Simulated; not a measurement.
**Run, Sb₂Pt**

input.yaml

```yaml
crystal:
  lattice:
    - [6.27250888, -0.06246158, -0.03260405]
    - [-0.06246158, 6.48446584, 0.10028964]
    - [-0.03260405, 0.10028964, 6.16806041]
  atoms:
    - { symbol: Pt, position: [0.009578, 0.05991, 0.999542] }
    - { symbol: Pt, position: [0.496691, 0.989437, 0.513352] }
    - { symbol: Pt, position: [0.500797, 0.480809, 0.015211] }
    - { symbol: Pt, position: [0.992532, 0.467307, 0.478371] }
    - { symbol: Sb, position: [0.361507, 0.328223, 0.389683] }
    - { symbol: Sb, position: [0.096547, 0.572095, 0.912282] }
    - { symbol: Sb, position: [0.889078, 0.115225, 0.654691] }
    - { symbol: Sb, position: [0.5931, 0.854355, 0.130026] }
    - { symbol: Sb, position: [0.58493, 0.630523, 0.613481] }
    - { symbol: Sb, position: [0.888821, 0.375973, 0.141678] }
    - { symbol: Sb, position: [0.110773, 0.865975, 0.404155] }
    - { symbol: Sb, position: [0.384753, 0.081033, 0.904609] }
kpoints:
  mp_grid: { grid: [3, 3, 3], shift: [0.0, 0.0, 0.5] }
magnetization:
  spin_polarized: false
scf:
  occupations: { method: fermi_dirac }
  lower_state_search: "off"
  max_iter: 200
hamiltonian:
  pseudopotentials: { kind: paw }
  xc: r2scan
basis:
  ecutwfc: 500
  fft_grid_basis: typed
output:
  forces: true
  stress: true
  eigenvalues: true
  populations: true
  elf: true
  write_potential: true
  volumetric_format: npy
  dos:
    e_range: [-12, 8]
    de: 0.05
    projected: { site_lists: { Pt: [Pt], Sb: [Sb] } }
checkpoint:
  read: saved_state
```

The saved state is an earlier solution for the same cell, perhaps on another mesh. 

Output (shortened):

```
SCF iter   1: F=-102138.1332 eV  Δρ=7.95e-4  dr2=9.09e-4  dr2_τ=1.33e-3
SCF iter   2: F=-102138.1337 eV  Δρ=4.52e-4  dr2=3.57e-4  dr2_τ=6.51e-5
SCF iter   3: F=-102138.1338 eV  Δρ=1.07e-4  dr2=4.52e-5  dr2_τ=7.23e-6
SCF iter   4: F=-102138.1338 eV  Δρ=4.96e-5  dr2=4.12e-6  dr2_τ=8.82e-7
SCF iter   5: F=-102138.1338 eV  Δρ=1.28e-5  dr2=4.94e-7  dr2_τ=6.15e-8
SCF iter   6: F=-102138.1338 eV  Δρ=4.90e-6  dr2=8.49e-8  dr2_τ=1.03e-8
Free energy (F): -102138.1338 eV
Harris-Foulkes:  -102138.1338 eV  (|F-HF|=5.68e-10)
Internal energy: -102138.0698 eV  (E = F + TS)
E sigma→0 (E₀):  -102138.1018 eV
Entropy (-TS):   -0.0641 eV (-5.338 meV/atom)
Fermi energy:    16.0212 eV
--- Per-component energies (eV) ---
  E_band       = -1940.8848
  E_kinetic    = 4255.7051
  E_local      = -19470.4439  (includes V_loc(G=0)·N_el)
  E_nonlocal   = 3725.3275
  E_hartree    = 8444.3166
  E_xc         = -2041.7445
  E_vxc        = -2205.2992  (∫ρ·V_xc dr)
  E_paw        = -74754.1270  (= ΣΔE_a)
  E_vpaw       = -5278.3076  (= ΣTr[D̂ρ^β])
  E_aug_tail   = 0.0006  (compensation charges beyond the density's cutoff)
  E_vtau       = 143.4960  (kinetic-family band-sum trace: ∫τ·v_τ [+ j·A + Jᵃ·Aᵃ] dr)
  E_ewald      = -22300.2264
  E_core_change = 3.1223  (= ΣΔE_core)
  E_smearing   = -0.0641  (= −TS)
--- Forces (eV/Å), atoms counted from 1 ---
  atom   1  Pt    -0.1830    -6.4067     5.5225
  atom   2  Pt     0.2975    -0.1570     0.4864
  atom   3  Pt    -0.5404    -0.6641    -0.5599
  atom   4  Pt     0.7636     3.1408     7.0663
  atom   5  Sb     0.5049     2.3169    -0.5968
  atom   6  Sb     5.5509     6.2481    -6.7405
  atom   7  Sb    -3.0812     0.8221    -5.2263
  atom   8  Sb     4.4167    -2.5713     2.9084
  atom   9  Sb     1.8164    -3.0467     1.0919
  atom  10  Sb    -8.3909    -3.8980     1.0543
  atom  11  Sb    -0.2209    -0.6015    -1.4290
  atom  12  Sb    -0.9335     4.8173    -3.5774
--- Stress (GPa, compression-positive) ---
       22.3525      -1.2922       1.5716
       -1.2922      21.1095      -6.7676
        1.5716      -6.7676      37.1978
  P = ⅓ Tr σ = 26.8866 GPa (268.866 kbar)
--- Löwdin populations: 12 sites ---
  site symbol       q [e]
     0     Pt     17.8555
     1     Pt     17.7922
     2     Pt     17.8224
     3     Pt     17.8113
     4     Sb     14.9287
     5     Sb     15.0489
     6     Sb     14.8772
     7     Sb     15.0054
     8     Sb     15.0015
     9     Sb     14.7659
    10     Sb     15.0549
    11     Sb     14.8844
  spilling = 0.0060 (of n_electrons = 192.0000)
```

Origin: a known structure type with other elements, at an estimated volume, so it need not be a known compound. Caveats: the k mesh is coarse if the cell is a metal; atoms or cell far from equilibrium.

Cost: the run behind this (12 atoms in its input) took 2 min on one thread (processor not recorded). The program was a development build.
